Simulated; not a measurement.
These are results of an electronic-structure code, DFT PBE, scalar-relativistic, plane waves, PAW, and for the lanthanide a 4f-in-core norm-conserving potential, not measurements. All cells share a 690 eV cutoff and Γ-centred k meshes spaced about 0.3 Å⁻¹ or finer (0.25 for metals, 2π included). No spin polarisation.

All energies are static (0 K, no zero-point motion).

Compare these two cells of CaTb2F2, each relaxed at this level.

1.

```cif
data_structure
_symmetry_space_group_name_H-M 'P4/mmm'
_symmetry_Int_Tables_number 123
_cell_length_a 3.6267
_cell_length_b 3.6267
_cell_length_c 9.0164
_cell_angle_alpha 90.000
_cell_angle_beta 90.000
_cell_angle_gamma 90.000
_cell_volume 118.59
loop_
_atom_site_label
_atom_site_type_symbol
_atom_site_symmetry_multiplicity
_atom_site_Wyckoff_symbol
_atom_site_fract_x
_atom_site_fract_y
_atom_site_fract_z
_atom_site_occupancy
Ca1 Ca 1 a 0.00000 0.00000 0.00000 1
Tb1 Tb 2 h 0.50000 0.50000 0.31883 1
F1 F 2 e 0.00000 0.50000 0.50000 1
```

2.

```cif
data_structure
_symmetry_space_group_name_H-M 'I4/mmm'
_symmetry_Int_Tables_number 139
_cell_length_a 3.5619
_cell_length_b 3.5619
_cell_length_c 17.2587
_cell_angle_alpha 90.000
_cell_angle_beta 90.000
_cell_angle_gamma 90.000
_cell_volume 218.97
loop_
_atom_site_label
_atom_site_type_symbol
_atom_site_symmetry_multiplicity
_atom_site_Wyckoff_symbol
_atom_site_fract_x
_atom_site_fract_y
_atom_site_fract_z
_atom_site_occupancy
Ca1 Ca 2 a 0.00000 0.00000 0.00000 1
Tb1 Tb 4 e 0.00000 0.00000 0.32339 1
F1 F 4 e 0.00000 0.00000 0.13194 1
```

Task: Which is lower in energy, and by how much?

Result: Cell 1 is lower, by 21 meV/atom. Cell 1 has space group P4/mmm (No. 123), 23.7 Å³/atom and no gap on its mesh; cell 2 has space group I4/mmm (No. 139), 21.9 Å³/atom and no gap. Counting F atoms around Ca and Tb (those within 1.25 times the shortest such distance or 1.15 times the sum of covalent radii, 1.27 where that leaves under three; a plus sign parts nearer from farther groups; the shortest distance is added where it exceeds 1.18 times the sum of covalent radii), cell 1 has Ca 8+16 from 4.9 Å, Tb 4 and cell 2 has Ca 2, Tb 4. The lower one is the more open, so pressure narrows the difference. Both come from trial cells of a structure search, whose lowest cell (I4_1/amd, 26.0 Å³/atom) lies 55 meV/atom below the lower of the two.

For metals, differences of a few meV/atom aren't resolved. The zero gap of I4/mmm may come from the functional, which often closes small gaps, or the cell may be a true semimetal. Cells relaxed within their symmetry can be saddle points. Some candidate types were left out of the draw beforehand, so a known form may be missing.

The lanthanide is trivalent by construction, without f bands, f moments or other valences.

Time and hardware: 3 of the runs behind this (PBE cell relaxation; inputs of 5 to 10 atoms) needed 2.8 to 20 min of wall time each, on one thread of Arm Neoverse N1. Launch command: `dft run input.yaml --threads 1 --pin off --max-ram 2816MiB --backend cpu --events-out ev --progress --plain --runs-dir out`. The hosts were shared, so the times are rough. The program was a development build.
